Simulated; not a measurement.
# CaNi2As2: band edges up the ladder

Aim: the gap, band edges and levels at named points of CaNi2As2.

Computed with an electronic-structure code (DFT PBE, scalar-relativistic, plane waves, PAW, unless a step's input says otherwise).

That is the level of the relaxation; later steps name their own.

**1. The structure to begin with**

Symmetry: I4/mmm, No. 139, tetragonal system. The conventional cell has a = 4.021 Å, b = 4.021 Å, c = 10.125 Å, α = 90.00°, β = 90.00°, γ = 90.00°. Ca (site symmetry 4/mmm) has 8 As at 3.16 Å and 8 Ni at 3.23 Å as nearest neighbours. Ni (site symmetry -4m2) has 4 As at 2.32 Å as nearest neighbours. As (site symmetry 4mm) has 4 Ni at 2.32 Å and 1 As at 2.76 Å and 4 Ca at 3.16 Å as nearest neighbours.

Coordinates:

```cif
data_structure
_symmetry_space_group_name_H-M 'P 1'
_symmetry_Int_Tables_number 1
_cell_length_a 5.8062
_cell_length_b 5.8062
_cell_length_c 5.8062
_cell_angle_alpha 139.482
_cell_angle_beta 139.482
_cell_angle_gamma 58.641
_cell_volume 81.85
loop_
_atom_site_label
_atom_site_type_symbol
_atom_site_fract_x
_atom_site_fract_y
_atom_site_fract_z
_atom_site_occupancy
Ca1 Ca 0.00000 0.00000 0.00000 1
Ni1 Ni 0.75000 0.25000 0.50000 1
Ni2 Ni 0.25000 0.75000 0.50000 1
As1 As 0.36348 0.36348 0.00000 1
As2 As 0.63652 0.63652 0.00000 1
```

**2. A first look at the start**

Input file input.yaml:

```yaml
crystal:
  lattice:
    - [-2.01047605, 2.01047605, 5.06240514]
    - [2.01047605, -2.01047605, 5.06240514]
    - [2.01047605, 2.01047605, -5.06240514]
  atoms:
    - { symbol: Ca, position: [0.0, 0.0, 0.0] }
    - { symbol: Ni, position: [0.75, 0.25, 0.5], spin: 2.0 }
    - { symbol: Ni, position: [0.25, 0.75, 0.5], spin: 2.0 }
    - { symbol: As, position: [0.36348384, 0.36348384, 0.0] }
    - { symbol: As, position: [0.63651616, 0.63651616, 0.0] }
basis:
  ecutwfc: 420
kpoints:
  mp_grid: { grid: [6, 6, 6] }
hamiltonian:
  xc: pbe
scf:
  occupations: { method: gaussian, width: 0.1 }
  lower_state_search: "off"
output:
  forces: true
  stress: true
  eigenvalues: true
  populations: true
magnetization:
  spin_polarized: true
```

Command:

```console
$ dft run input.yaml --threads 2 --pin off --max-ram 5120MiB --backend cpu --events-out ev --progress --plain --runs-dir out
```

The log of the run (excerpt; [...] marks lines left out):

```text
[...]
SCF converged after 14 iterations
Magnetization: -0.0000 μB (38.0000 up, 38.0000 down)
Absolute magnetization: 0.0000 μB (∫|ρ↑−ρ↓|, with the PAW one-centre terms)
Spin contamination: 0.0000 ħ² per cell (⟨S²⟩ above its minimum at these occupations)
Per-site moments (μB) at R_I (Å): [(-2.2684542277521709e-7, 1.3040811132414265), (-9.834164166281563e-7, 0.9552043268416704), (-9.834164162568376e-7, 0.9552043268416704), (-6.456940716006683e-8, 0.9552043268416704), (-6.456940699837967e-8, 0.9552043268416707)]
Free energy (F): -23211.809611 eV
[...]
E sigma→0 (E₀):  -23211.799127 eV
Entropy (-TS):   -0.020969 eV (-4.194 meV/atom)
Fermi energy:    13.618207 eV
[...]
  atom   2  Ni    -0.00000000     0.00000000     0.00000000
  atom   3  Ni     0.00000000    -0.00000000     0.00000000
  atom   4  As     0.00000000     0.00000000     0.91158573
  atom   5  As     0.00000000     0.00000000    -0.91158573
[...]
--- Stress (GPa, compression-positive) ---
        5.625425       0.000000      -0.000000
        0.000000       5.625425      -0.000000
        0.000000       0.000000       2.367992
  P = ⅓ Tr σ = 4.5396 GPa (45.396 kbar)
--- Band table (eV; the first three rows and the last of 60) ---
[...]
--- Löwdin populations: 5 sites ---
  site symbol       q [e]    m [muB]
     0     Ca      8.4255    -0.0000
     1     Ni     17.5890    -0.0000
     2     Ni     17.5890    -0.0000
     3     As     15.7182    -0.0000
     4     As     15.7182    -0.0000
  spilling = 0.012633 (of n_electrons = 76.000000)
```

Run time: 8.4 s. Hardware: 2 threads of Intel Xeon Platinum 8488C (Sapphire Rapids), shared host; peak memory 0.54 GiB.

By site:

```csv
atom,Löwdin electrons
Ca1,8.43
Ni2,17.59
Ni3,17.59
As4,15.72
As5,15.72
```

The Löwdin counts miss 0.96 of the 76 electrons, which the atomic orbitals do not span, so they are no charges.

Read-out: pressure 4.5 GPa, largest force 0.91 eV/Å, gap on this mesh none (metal). Stress or forces are large, so a loose relaxation on a coarse mesh comes first.

**3. Coarse relaxation**

Input file input.yaml:

```yaml
crystal:
  lattice:
    - [-2.01047605, 2.01047605, 5.06240514]
    - [2.01047605, -2.01047605, 5.06240514]
    - [2.01047605, 2.01047605, -5.06240514]
  atoms:
    - { symbol: Ca, position: [0.0, 0.0, 0.0] }
    - { symbol: Ni, position: [0.75, 0.25, 0.5] }
    - { symbol: Ni, position: [0.25, 0.75, 0.5] }
    - { symbol: As, position: [0.36348384, 0.36348384, 0.0] }
    - { symbol: As, position: [0.63651616, 0.63651616, 0.0] }
basis:
  ecutwfc: 420
kpoints:
  mp_grid: { grid: [8, 8, 8] }
hamiltonian:
  xc: pbe
scf:
  occupations: { method: gaussian, width: 0.1 }
output:
  forces: true
  stress: true
  eigenvalues: true
relax:
  adjacent_minimum: "off"
  f_tol: 0.05
  max_steps: 80
  cell: { stress_tol: 0.5 }
```

Command:

```console
$ dft run input.yaml --threads 2 --pin off --max-ram 5120MiB --backend cpu --events-out ev --progress --plain --runs-dir out
```

The log of the run:

```text
Warning: RAYON_NUM_THREADS=2 ignored (pool sized by the plan → 2); use --threads N
basis.fft_grid_basis auto: the FFT boxes are laid along the combinations [[1, 0, 1], [0, 1, 1], [0, 0, 1]] of the cell's own vectors, 4.021, 4.021 and 5.806 Å long. The dense box has 27×27×40 points. Along the cell's own vectors, as sized, it would have 40×40×40, 2.19 times as many. Of the 16 symmetry operations that the crystal satisfies within crystal.symmetry.tolerance (time reversal apart; of a slab, those that keep its plane) the dense box along the cell's own vectors carries 16, and the one as laid loses 12 of those. basis.fft_grid_basis: typed keeps the cell's own vectors: state it where this run's energies or levels are differenced outside the engine with another run's, or held beside a run that keeps those vectors.
Engine: dft, x86_64-unknown-linux-gnu
Pseudopotentials: kind: paw
Pseudopotential: Ca, paw, valence charge 10, recommended cutoff 420 eV (normal), Ca.paw
Pseudopotential: Ni, paw, valence charge 18, recommended cutoff 420 eV (normal), Ni.paw
Pseudopotential: As, paw, valence charge 15, recommended cutoff 420 eV (normal), As.paw
Functional definition: PBE
  parameter kappa = 0.804
  parameter beta = 0.06672455060314922
  exchange = pbe_x(kappa = kappa, mu = beta*pi^2/3)
  correlation = pbe_c(beta = beta)
Crystal: 5 atoms, lattice volume = 81.849 Å³
Basis set: ecut = 420 eV, 1621 PW (Γ), FFT grids on a1+a3, a2+a3, a3, exchange–correlation on 54×54×80 points (8 copies of the dense FFT grid, shifted against one another)
Bands: 46, of which v1, the nominal top of the filled ones, is band 38 counted from 1 (37 counted from 0)
Symmetry: 16 space group operations
Space group: I4/mmm (ITA 139), of the structure as read, at distance tolerance 4.3e-5 Å
k-points: 59 of 512
Non-local potential: Ca, projectors of the file, l = 0: 3, l = 1: 2, l = 2: 2
Non-local potential: Ni, projectors of the file, l = 0: 3, l = 1: 2, l = 2: 3, l = 3: 1
Non-local potential: As, projectors of the file, l = 0: 2, l = 1: 2, l = 2: 3, l = 3: 1
PAW form: soft (Blöchl's): semilocal exchange-correlation on the pseudo side does not see the compensation charge
PAW one-centre angular grid: Ca, 110 points (default); XC on 64 Gauss nodes
PAW one-centre angular grid: Ni, 590 points (default); XC on 64 Gauss nodes
PAW one-centre angular grid: As, 590 points (default); XC on 64 Gauss nodes
Initial density: superposition of atomic densities (neutral atoms: chi_scale 0, normalization atom), corrected by the library's trained network
Initial wavefunctions: pseudopotential atomic-orbital guess
Functional: x = pbe(κ = 0.804, μ = 0.2195149727645171), c = pbe(β = 0.06672455060314922)
SCF iter   1: F=—  HF=-23211.833246 eV  |F-HF|=—  |Δ(HF+E_count)|=         —  Δρ=4.28e-3  dr2=1.57e-2  ethr=1.77e-3  ⟨swp⟩=7.1  Hψ=10900  notcnv=0  defer=11
preconditioner: auto → Kerker (q_TF=auto, 2.695 Å⁻¹)  [metal: Δε(μ)=0.009 eV  Ē_g=10.025 eV  σ=0.100 eV  W_gap=0.05  n_scr=32 (ndim 8)  ℏωp=25.3 eV  f_vac=0.000  D(μ)=2.17/eV (n_scr^D=10)]
SCF iter   2: F=—  HF=-23211.832780 eV  |F-HF|=—  |Δ(HF+E_count)|=   4.65e-4  Δρ=1.43e-3  dr2=1.53e-3  ethr=2.07e-5  ⟨swp⟩=1.9  Hψ=3858  notcnv=0  defer=16
SCF iter   3: F=—  HF=-23211.832596 eV  |F-HF|=—  |Δ(HF+E_count)|=   1.84e-4  Δρ=7.29e-4  dr2=6.85e-4  ethr=2.01e-6  ⟨swp⟩=2.0  Hψ=3845  notcnv=0  defer=16
SCF iter   4: F=—  HF=-23211.832534 eV  |F-HF|=—  |Δ(HF+E_count)|=   6.19e-5  Δρ=2.20e-4  dr2=7.06e-5  ethr=9.02e-7  ⟨swp⟩=2.0  Hψ=2969  notcnv=0  defer=16
SCF iter   5: F=—  HF=-23211.832536 eV  |F-HF|=—  |Δ(HF+E_count)|=   1.81e-6  Δρ=6.18e-5  dr2=3.22e-6  ethr=9.29e-8  ⟨swp⟩=2.0  Hψ=3393  notcnv=0  defer=16
SCF iter   6: F=—  HF=-23211.832535 eV  |F-HF|=—  |Δ(HF+E_count)|=   9.76e-7  Δρ=2.94e-5  dr2=6.94e-7  ethr=4.24e-9  ⟨swp⟩=2.0  Hψ=4189  notcnv=0  defer=16
SCF iter   7: F=-23211.832535 eV  HF=-23211.832535 eV  |F-HF|=4.34e-9  |Δ(HF+E_count)|=   8.14e-8  Δρ=1.01e-5  dr2=9.04e-8  ethr=1.32e-10  ⟨swp⟩=7.0  Hψ=12979  notcnv=0
SCF 1 converged in 7 iterations: F = -23211.832535 eV  dr2 = 9.04e-8
relax step   1: F+E_penalty+E_count = -23211.83253506 eV  Δ(F+E_penalty+E_count) = +0.000e0 eV  max|allowed force component| = 7.832e-1 eV/Å  Δτ_max = 0.0000 Å  P = +4.641 GPa  Ω = 81.849 Å³  (7 SCF iters, dr2 threshold 1.00e-7 eV, accepted)
Crystal: 5 atoms, lattice volume = 83.228 Å³
Basis set: ecut = 420 eV, 1653 PW (Γ), FFT grids on a1+a3, a2+a3, a3, exchange–correlation on 54×54×80 points (8 copies of the dense FFT grid, shifted against one another)
Initial density: handed on by an earlier stage of this run
Initial wavefunctions: those handed on with the density
iter 1 solved again at ethr=1.48e-5 eV; its pass at ethr=3.10e-3 eV (dr2=1.13e-2 eV) is discarded
SCF iter   1: F=—  HF=-23211.902509 eV  |F-HF|=—  |Δ(HF+E_count)|=         —  Δρ=4.03e-3  dr2=1.19e-2  ethr=1.48e-5  ⟨swp⟩=2.0  Hψ=12741  notcnv=0
preconditioner: auto → Kerker (q_TF=auto, 2.687 Å⁻¹)  [metal: Δε(μ)=0.015 eV  Ē_g=9.925 eV  σ=0.100 eV  W_gap=0.09  n_scr=32 (ndim 8)  ℏωp=25.1 eV  f_vac=0.000  D(μ)=2.14/eV (n_scr^D=10)]
SCF iter   2: F=—  HF=-23211.901489 eV  |F-HF|=—  |Δ(HF+E_count)|=   1.02e-3  Δρ=1.43e-3  dr2=2.21e-3  ethr=1.48e-5  ⟨swp⟩=1.1  Hψ=2718  notcnv=0
SCF iter   3: F=—  HF=-23211.901175 eV  |F-HF|=—  |Δ(HF+E_count)|=   3.15e-4  Δρ=5.51e-4  dr2=4.02e-4  ethr=2.91e-6  ⟨swp⟩=1.6  Hψ=2989  notcnv=0
SCF iter   4: F=—  HF=-23211.901150 eV  |F-HF|=—  |Δ(HF+E_count)|=   2.47e-5  Δρ=2.21e-4  dr2=4.74e-5  ethr=5.29e-7  ⟨swp⟩=2.1  Hψ=3472  notcnv=0
SCF iter   5: F=—  HF=-23211.901145 eV  |F-HF|=—  |Δ(HF+E_count)|=   5.20e-6  Δρ=5.33e-5  dr2=4.81e-6  ethr=6.24e-8  ⟨swp⟩=2.0  Hψ=4006  notcnv=0
SCF iter   6: F=—  HF=-23211.901141 eV  |F-HF|=—  |Δ(HF+E_count)|=   3.95e-6  Δρ=3.79e-5  dr2=1.41e-6  ethr=6.33e-9  ⟨swp⟩=2.0  Hψ=4396  notcnv=0
SCF iter   7: F=-23211.901141 eV  HF=-23211.901141 eV  |F-HF|=4.87e-10  |Δ(HF+E_count)|=   3.08e-7  Δρ=1.18e-5  dr2=1.23e-7  ethr=6.58e-10  ⟨swp⟩=5.4  Hψ=11363  notcnv=0
SCF 2 converged in 7 iterations: F = -23211.901141 eV  dr2 = 1.23e-7
relax step   2: F+E_penalty+E_count = -23211.90114104 eV  Δ(F+E_penalty+E_count) = -6.861e-2 eV  max|allowed force component| = 3.588e-1 eV/Å  Δτ_max = 0.0218 Å  P = +1.718 GPa  Ω = 83.228 Å³  energy of the carried Pulay correction = -2.808e-4 eV  (7 SCF iters, dr2 threshold 5.00e-7 eV, accepted)
Crystal: 5 atoms, lattice volume = 83.677 Å³
Basis set: ecut = 420 eV, 1661 PW (Γ), FFT grids on a1+a3, a2+a3, a3, exchange–correlation on 54×54×80 points (8 copies of the dense FFT grid, shifted against one another)
iter 1 solved again at ethr=1.29e-5 eV; its pass at ethr=3.10e-3 eV (dr2=9.83e-3 eV) is discarded
SCF iter   1: F=—  HF=-23211.916984 eV  |F-HF|=—  |Δ(HF+E_count)|=         —  Δρ=3.64e-3  dr2=9.33e-3  ethr=1.29e-5  ⟨swp⟩=2.0  Hψ=13081  notcnv=0
preconditioner: auto → Kerker (q_TF=auto, 2.685 Å⁻¹)  [metal: Δε(μ)=0.024 eV  Ē_g=9.876 eV  σ=0.100 eV  W_gap=0.13  n_scr=32 (ndim 8)  ℏωp=25.0 eV  f_vac=0.000  D(μ)=2.32/eV (n_scr^D=14)]
SCF iter   2: F=—  HF=-23211.916214 eV  |F-HF|=—  |Δ(HF+E_count)|=   7.70e-4  Δρ=1.38e-3  dr2=1.81e-3  ethr=1.23e-5  ⟨swp⟩=1.1  Hψ=2718  notcnv=0
SCF iter   3: F=—  HF=-23211.915981 eV  |F-HF|=—  |Δ(HF+E_count)|=   2.33e-4  Δρ=4.82e-4  dr2=2.74e-4  ethr=2.38e-6  ⟨swp⟩=2.1  Hψ=3321  notcnv=0
SCF iter   4: F=—  HF=-23211.915987 eV  |F-HF|=—  |Δ(HF+E_count)|=   5.53e-6  Δρ=1.62e-4  dr2=2.85e-5  ethr=3.60e-7  ⟨swp⟩=2.2  Hψ=3527  notcnv=0
SCF iter   5: F=—  HF=-23211.915982 eV  |F-HF|=—  |Δ(HF+E_count)|=   4.48e-6  Δρ=4.28e-5  dr2=2.45e-6  ethr=3.75e-8  ⟨swp⟩=2.5  Hψ=4385  notcnv=0
SCF iter   6: F=—  HF=-23211.915982 eV  |F-HF|=—  |Δ(HF+E_count)|=   1.06e-7  Δρ=2.11e-5  dr2=6.49e-7  ethr=6.58e-10  ⟨swp⟩=6.9  Hψ=12406  notcnv=0
SCF iter   7: F=-23211.915982 eV  HF=-23211.915982 eV  |F-HF|=1.65e-8  |Δ(HF+E_count)|=   2.13e-7  Δρ=9.76e-6  dr2=8.49e-8  ethr=6.58e-10  ⟨swp⟩=4.8  Hψ=10282  notcnv=0
SCF 3 converged in 7 iterations: F = -23211.915982 eV  dr2 = 8.49e-8
relax step   3: F+E_penalty+E_count = -23211.91598179 eV  Δ(F+E_penalty+E_count) = -1.484e-2 eV  max|allowed force component| = 1.017e-3 eV/Å  Δτ_max = 0.0247 Å  P = +0.305 GPa  Ω = 83.677 Å³  energy of the carried Pulay correction = -3.712e-4 eV  (7 SCF iters, dr2 threshold 5.00e-7 eV, accepted)
Basis set: ecut = 420 eV, 1661 PW (Γ), FFT grids on a1+a3, a2+a3, a3, exchange–correlation on 60×60×80 points (8 copies of the dense FFT grid, shifted against one another)
Initial wavefunctions: pseudopotential atomic-orbital guess (no wavefunctions were taken with the density)
iter 1 solved again at ethr=2.70e-6 eV; its pass at ethr=3.10e-3 eV (dr2=2.05e-3 eV) is discarded
SCF iter   1: F=—  HF=-23211.915511 eV  |F-HF|=—  |Δ(HF+E_count)|=         —  Δρ=4.25e-4  dr2=3.46e-6  ethr=2.70e-6  ⟨swp⟩=2.0  Hψ=16232  notcnv=0
eigensolver tolerance schedule: the retry pair's looser diagonalisation over-reported the residual by 591.63 of it (diagonalisation noise at 1.07 of the residual, at the tolerance the schedule requests for it); recorded, not acted on — ethr = c·dr2/N_el stays at c = 1.0e-1
preconditioner: auto → Kerker (q_TF=auto, 2.685 Å⁻¹)  [metal: Δε(μ)=0.033 eV  Ē_g=9.865 eV  σ=0.100 eV  W_gap=0.18  n_scr=32 (ndim 8)  ℏωp=25.0 eV  f_vac=0.000  D(μ)=2.35/eV (n_scr^D=14)]
SCF iter   2: F=—  HF=-23211.916119 eV  |F-HF|=—  |Δ(HF+E_count)|=   6.08e-4  Δρ=2.16e-4  dr2=9.07e-7  ethr=4.56e-9  ⟨swp⟩=2.1  Hψ=4876  notcnv=0
SCF iter   3: F=—  HF=-23211.916332 eV  |F-HF|=—  |Δ(HF+E_count)|=   2.13e-4  Δρ=5.45e-6  dr2=2.05e-8  ethr=1.19e-9  ⟨swp⟩=2.1  Hψ=3556  notcnv=0
SCF iter   4: F=—  HF=-23211.916332 eV  |F-HF|=—  |Δ(HF+E_count)|=   5.33e-8  Δρ=2.46e-6  dr2=7.91e-9  ethr=2.70e-11  ⟨swp⟩=2.0  Hψ=4394  notcnv=0
iter 5 did not close the SCF: its close was put off for the readings that it lacked (scf_convergence_deferred on its scf_iter line)
SCF iter   5: F=-23211.916332 eV  HF=-23211.916332 eV  |F-HF|=1.20e-9  |Δ(HF+E_count)|=  2.69e-10  Δρ=1.22e-6  dr2=2.66e-9  ethr=1.04e-11  ⟨swp⟩=2.6  Hψ=3611  notcnv=0
SCF iter   6: F=-23211.916332 eV  HF=-23211.916332 eV  |F-HF|=2.04e-10  |Δ(HF+E_count)|=  9.46e-11  Δρ=2.67e-7  dr2=1.52e-10  ethr=3.50e-12  ⟨swp⟩=2.7  Hψ=8844  notcnv=0
SCF 4 converged in 6 iterations: F = -23211.916332 eV  dr2 = 1.52e-10
relax step   4: F+E_penalty+E_count = -23211.91633168 eV  Δ(F+E_penalty+E_count) = -3.499e-4 eV  max|allowed force component| = 1.119e-3 eV/Å  Δτ_max = 0.0000 Å  P = +0.305 GPa  Ω = 83.677 Å³  stress off target by 4.53e-1 GPa  SCF on the basis re-selected at this cell (its energy is not comparable with the rows above)  (6 SCF iters)
basis re-selected at this cell: Δ(F+E_penalty+E_count) = -3.499e-4 eV, ΔP = +0.000 GPa vs the last step (what re-selecting the basis moved, of the pressure what is left beyond the Pulay correction that the steps carried, after the strain that the cell walked since its last selection, with what the two solves' SCF thresholds leave and, on support functions, any second-order correction that the steps lacked; it is no measure of the basis error at this ecutwfc). The dense FFT grid was sized anew with the basis: this SCF ran on 30×30×40 points, the steps before it on 27×27×40, so part of this shift can come from that change (see relax.cell in the input reference). This SCF's stress stands 4.53e-1 GPa from its target on what of the cell is left free (relax.cell.stress_tol is 5.00e-1 GPa) and its largest allowed force component is 1.12e-3 eV/Å (relax.f_tol is 5.00e-2 eV/Å): within both
SCF converged after 6 iterations
Free energy (F): -23211.916332 eV
Harris-Foulkes:  -23211.916332 eV  (|F-HF|=2.04e-10)
Internal energy: -23211.904568 eV  (E = F + TS)
E sigma→0 (E₀):  -23211.910450 eV
Entropy (-TS):   -0.011764 eV (-2.353 meV/atom)
Fermi energy:    13.254457 eV
--- Per-component energies (eV) ---
  E_band       = -1220.410374
  E_kinetic    = 1057.078483
  E_local      = -13184.175545  (includes V_loc(G=0)·N_el)
  E_nonlocal   = 6.296738
  E_hartree    = 6062.596024
  E_xc         = -466.903091
  E_vxc        = -550.857787  (∫ρ·V_xc dr)
  E_paw        = -7800.879022  (= ΣΔE_a)
  E_vpaw       = -673.945189  (= ΣTr[D̂ρ^β])
  E_aug_tail   = 0.000959  (compensation charges beyond the density's cutoff)
  E_ewald      = -8885.919114
  E_smearing   = -0.011764  (= −TS)
  E_closure    = 0.000000  (closes the sum)
  Σ components = -23211.916332   (vs F -23211.916332, Δ=0.00e0)
--- Forces (eV/Å), atoms counted from 1 ---
  atom   1  Ca     0.00000000     0.00000000     0.00000000
  atom   2  Ni     0.00000000     0.00000000     0.00000000
  atom   3  Ni     0.00000000     0.00000000     0.00000000
  atom   4  As     0.00000000     0.00000000    -0.00111853
  atom   5  As    -0.00000000     0.00000000     0.00111853
  max |Σ_I F_I| component: 3.82e-17 eV/Å
--- Stress (GPa, compression-positive) ---
        0.231298       0.000000      -0.000000
        0.000000       0.231298      -0.000000
       -0.000000       0.000000       0.452804
  P = ⅓ Tr σ = 0.3051 GPa (3.051 kbar)
--- Band table (eV; the first three rows and the last of 59) ---
  k-point 0: bands = ["-89.8612", "-89.8585", "-50.2992", "-50.2954", "-50.2858", "-50.2858", "-50.2663", "-50.2663", "-27.6870", "-22.7557", "-22.7182", "-22.7182", "-22.6997", "-22.6997", "-22.6938", "-22.6450", "-22.6441", "-22.6362", "-22.6321", "-8.7259", "-8.7259", "-8.7124", "-0.1327", "2.9051", "6.9626", "9.3811", "9.3811", "10.0799", "10.0887", "10.0887", "10.4830", "11.5999", "11.6392", "11.8747", "12.0068", "12.0068", "12.4290", "13.9158", "14.0533", "14.0533", "15.6662", "16.2819", "16.4625", "16.9066", "17.6476", "18.2874"]
  k-point 1: bands = ["-89.8610", "-89.8587", "-50.2989", "-50.2957", "-50.2862", "-50.2827", "-50.2695", "-50.2661", "-27.6861", "-22.7557", "-22.7186", "-22.7182", "-22.6999", "-22.6995", "-22.6937", "-22.6448", "-22.6438", "-22.6361", "-22.6323", "-8.7371", "-8.7335", "-8.7102", "0.0479", "2.8696", "7.1001", "8.9964", "9.3644", "9.5585", "10.1576", "10.1842", "10.5756", "11.5542", "11.6186", "11.7584", "11.7778", "11.8910", "12.6009", "13.0243", "13.4714", "15.3740", "16.2606", "16.3133", "17.4736", "17.4964", "17.8503", "18.0751"]
  k-point 2: bands = ["-89.8605", "-89.8592", "-50.2982", "-50.2963", "-50.2869", "-50.2772", "-50.2752", "-50.2655", "-27.6840", "-22.7558", "-22.7197", "-22.7185", "-22.7003", "-22.6990", "-22.6934", "-22.6445", "-22.6431", "-22.6358", "-22.6327", "-8.7593", "-8.7517", "-8.7050", "0.4909", "2.8004", "7.2071", "8.5658", "8.6298", "9.3182", "10.2348", "10.4661", "10.7089", "11.4331", "11.4481", "11.5619", "11.6519", "11.6870", "12.4297", "12.6617", "12.9997", "16.3671", "16.5870", "16.6588", "16.8999", "17.1650", "17.6349", "18.2539"]
  k-point 58: bands = ["-89.8612", "-89.8585", "-50.2992", "-50.2954", "-50.2858", "-50.2858", "-50.2663", "-50.2663", "-27.6868", "-22.7565", "-22.7199", "-22.7199", "-22.6979", "-22.6979", "-22.6930", "-22.6463", "-22.6428", "-22.6342", "-22.6340", "-8.7262", "-8.7262", "-8.7233", "0.9342", "1.1199", "8.0779", "9.5825", "9.5825", "9.6764", "9.6764", "10.2994", "10.5025", "11.1856", "11.8778", "12.0524", "12.0524", "12.4290", "13.3501", "13.8810", "14.2047", "15.0925", "15.3723", "15.3723", "16.8307", "17.1014", "17.5361", "17.5361"]
--- Relaxed structure (3 steps of the walk, 3 accepted, 1 SCFs on fresh bases) ---
  F+E_penalty+E_count = -23211.91633168 eV   max|allowed force component| = 1.119e-3 eV/Å   (the final SCF, on the basis selected at the relaxed cell)
  cell:  # Å, volume = 83.6767 Å³
    - [-2.0489655841789034, 2.0489655841789034, 4.982820717403538]
    - [2.0489655841789034, -2.0489655841789034, 4.982820717403538]
    - [2.0489655841789034, 2.0489655841789034, -4.982820717403538]
  atoms:
    - { symbol: Ca, position: [-6.85335696374869e-20, -6.853356963748691e-20, -6.436207889097581e-35] }
    - { symbol: Ni, position: [0.7500000000000002, 0.25, 0.5000000000000002] }
    - { symbol: Ni, position: [0.25, 0.7500000000000002, 0.5000000000000002] }
    - { symbol: As, position: [0.3680755680453253, 0.3680755680453253, -4.845865823477539e-34] }
    - { symbol: As, position: [0.6319244319546746, 0.6319244319546746, -4.875801674124505e-34] }
```

Run time: 19 s. Hardware: 2 threads of Intel Xeon Platinum 8488C (Sapphire Rapids), shared host; peak memory 0.57 GiB.

Step by step:

| step | energy from step 1 (eV/cell) | largest force component (eV/Å) | pressure (GPa) | volume (Å³) |
| --- | --- | --- | --- | --- |
| 1 | 0.0000 | 0.7832 | 4.64 | 81.85 |
| 2 | -0.0686 | 0.3588 | 1.72 | 83.23 |
| 3 | -0.0834 | 0.0010 | 0.30 | 83.68 |
| 4 | -0.0838 | 0.0011 | 0.31 | 83.68 |

Step 1 is the start. Step 4 repeats the geometry before it on a plane-wave basis chosen anew for that cell, so its energy need not be comparable with the rows above.

Lengths and angles in the start's conventional setting:

|  | before | after | change |
| --- | --- | --- | --- |
| a (Å) | 4.021 | 4.098 | +1.9 % |
| b (Å) | 4.021 | 4.098 | +1.9 % |
| c (Å) | 10.125 | 9.966 | -1.6 % |
| volume (Å³/atom) | 16.37 | 16.74 | +2.2 % |
| shortest distance (Å) | 2.316 | 2.363 | +2.0 % |
| space group (0.01 Å) | I4/mmm | I4/mmm | same |

Forces and stress were held to the start's 16 operations: a distortion of lower symmetry was not tested.

[end of part 1 of 3]
